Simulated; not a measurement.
## Energy ranking of ZrTi2B3 structures

Method: DFT PBE, scalar-relativistic, plane waves, PAW. Settings: cutoff 420 eV, Γ-centred meshes spaced at most about 0.3 Å⁻¹, and about 0.25 Å⁻¹ or finer for metals (2π included), Gaussian smearing. No spin polarisation.

Energies over the elements count from the elements' standard structures at the same level, with no fitted energy shifts.

These are static total energies at zero pressure. The comparison covers the computed candidates alone. The k mesh leaves some 4 meV/atom of noise in the energy of each metallic cell.

Invented guesses were relaxed alike, and ends that match in structure were merged. ΔE counts from the first row. Coordination counts B atoms around Ti and Zr (those within 1.25 times the shortest such distance or 1.15 times the sum of covalent radii, 1.27 where that leaves under three; a plus sign parts nearer from farther groups; a slash parts the counts of unlike sites). The ends were matched against large subsets of the Crystallography Open Database and the Materials Project, so a missing match doesn't prove that a structure is unreported.

| # | reached from | type and space group | atoms | Å³/atom | coordination | ΔE (meV/atom) | gap on mesh (eV) | in databases |
| --- | --- | --- | --- | --- | --- | --- | --- | --- |
| 1 | a cell proposed by chemical analogy | Cmcm (No. 63) | 12 | 11.7 | Zr 7, Ti 6+1/7 | 0 | 0.00 | no match |
| 2 | a cell proposed by chemical analogy | Cmcm (No. 63) | 12 | 11.7 | Zr 7, Ti 6+1 | 7 | 0.00 | no match |
| 3 | a cell proposed by chemical analogy | Cmcm (No. 63) | 12 | 11.7 | Zr 7, Ti 6+1 | 7 | 0.00 | no match |
| 4 | ErCo3Ge2 type (P6mm), changed on relaxing | P6/mmm (No. 191) | 6 | 12.5 | Zr 6, Ti 6 | 383 | 0.00 | no match |
| 5 | Mn2NiO3 type (P-3m1) | P-3m1 (No. 164) | 6 | 12.7 | Zr 6, Ti 6 | 428 | 0.00 | no match |
| 6 | random cell | P-6m2 (No. 187) | 6 | 12.9 | Zr 6, Ti 6 | 433 | 0.00 | no match |
| 7 | TlAg3Te2 type (Cmmm) | Cmmm (No. 65) | 6 | 12.0 | Zr 4, Ti 8 | 453 | 0.00 | no match |

The lowest: Space group Cmcm (No. 63), orthorhombic, a = 3.370 Å, b = 26.651 Å, c = 3.115 Å. Zr is surrounded by 6 B at 2.48–2.50 Å, 1 B at 2.67 Å, 4 Ti at 3.02 Å and 6 Zr at 3.11–3.37 Å; Ti on its first site is surrounded by 7 B at 2.39–2.51 Å and 6 Ti at 2.85–2.93 Å; Ti on its second site is surrounded by 6 B at 2.39–2.40 Å, 2 Ti at 2.85 Å, 1 B at 2.92 Å and 4 Zr at 3.02 Å; B on its first site is surrounded by 2 B at 1.80 Å and 6 Zr at 2.48–2.50 Å; B on its second site is surrounded by 2 B at 1.85 Å, 6 Ti at 2.39–2.40 Å and 1 Zr at 2.67 Å; 1 more site not described. Its energy over the elements is −0.75 eV/atom. It lies below the elements, which doesn't yet make it stable against other compounds or structures. An observed structure of this formula, if there is one, may be missing.

```cif
data_structure
_symmetry_space_group_name_H-M 'P 1'
_symmetry_Int_Tables_number 1
_cell_length_a 13.4317
_cell_length_b 13.4317
_cell_length_c 3.1147
_cell_angle_alpha 90.000
_cell_angle_beta 90.000
_cell_angle_gamma 165.586
_cell_volume 139.88
loop_
_atom_site_label
_atom_site_type_symbol
_atom_site_fract_x
_atom_site_fract_y
_atom_site_fract_z
_atom_site_occupancy
Zr1 Zr 0.05229 0.94771 0.25000 1
Zr2 Zr 0.94771 0.05229 0.75000 1
Ti1 Ti 0.28405 0.71595 0.75000 1
Ti2 Ti 0.37379 0.62621 0.25000 1
Ti3 Ti 0.71595 0.28405 0.25000 1
Ti4 Ti 0.62621 0.37379 0.75000 1
B1 B 0.48320 0.51680 0.25000 1
B2 B 0.51680 0.48320 0.75000 1
B3 B 0.84746 0.15254 0.75000 1
B4 B 0.81025 0.18975 0.25000 1
B5 B 0.15254 0.84746 0.25000 1
B6 B 0.18975 0.81025 0.75000 1
```

The second: Space group Cmcm (No. 63), orthorhombic, a = 3.389 Å, b = 8.829 Å, c = 9.371 Å. Around Zr lie 7 B at 2.47–2.59 Å and 8 Ti at 2.98–3.11 Å; Ti has 6 B at 2.40–2.42 Å, 1 B at 2.72 Å, 4 Ti at 2.89–3.16 Å and 4 Zr at 2.98–3.11 Å; B on a site of symmetry m has 2 B at 1.79–1.87 Å, 4 Ti at 2.40 Å, 2 Zr at 2.47 Å and 1 Ti at 2.72 Å; B on a site of symmetry m2m has 2 B at 1.87 Å, 4 Ti at 2.42 Å and 3 Zr at 2.49–2.59 Å. Counting B atoms around Ti and Zr, the first has Zr 7, Ti 6+1/7 and the second has Zr 7, Ti 6+1. The first and the second both hold B–B chains. Cells relaxed within their symmetry can be saddle points. Some candidate types were left out of the draw beforehand, so a known form may be missing.
